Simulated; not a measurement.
Level of theory: DFT PBE, scalar-relativistic, plane waves, PAW. Cutoff 420 eV, Γ-centred meshes of about 0.25 Å⁻¹ or finer for metals and 0.3 Å⁻¹ for insulators (2π included), Gaussian smearing. No spin polarisation.

This relaxed Sc2SiF2 cell comes from a structure search over trial cells.

```cif
data_structure
_symmetry_space_group_name_H-M 'Immm'
_symmetry_Int_Tables_number 71
_cell_length_a 3.2961
_cell_length_b 3.6095
_cell_length_c 12.0908
_cell_angle_alpha 90.000
_cell_angle_beta 90.000
_cell_angle_gamma 90.000
_cell_volume 143.85
loop_
_atom_site_label
_atom_site_type_symbol
_atom_site_symmetry_multiplicity
_atom_site_Wyckoff_symbol
_atom_site_fract_x
_atom_site_fract_y
_atom_site_fract_z
_atom_site_occupancy
Sc1 Sc 4 j 0.50000 0.00000 0.86961 1
Si1 Si 2 d 0.00000 0.50000 0.00000 1
F1 F 4 i 0.50000 0.50000 0.75294 1
```

Question: Is this structure dynamically stable?

Answer: As far as tested, yes. The phonons at Γ show no imaginary mode. (Phonon run: 12×12×12 k mesh, Gaussian smearing of 0.10 eV.) After random moves of the atoms it relaxes back. Other q points weren't tested. The optical modes at Γ run from 138 to 438 cm⁻¹. Sc is surrounded by 4 F at 2.22–2.29 Å and 4 Si at 2.91 Å; Si is surrounded by 8 Sc at 2.91 Å and 2 Si at 3.30 Å; around F lie 4 Sc at 2.22–2.29 Å and 4 F at 2.45 Å.

Phonons of metals hang on the k mesh and the smearing.

Wall times, where recorded: PBE cell relaxation (5 atoms), 3.6 min on one thread; PBE phonon run, 5.2 min on 3 threads. They ran on Arm Neoverse V2. Launch command of the longer: `dft run input.yaml --threads 3 --pin off --max-ram 7680MiB --backend cpu --events-out ev --progress --plain --runs-dir out`. The times give a sense of scale, and aren't a controlled comparison. The hosts were shared, and the program was a development build.
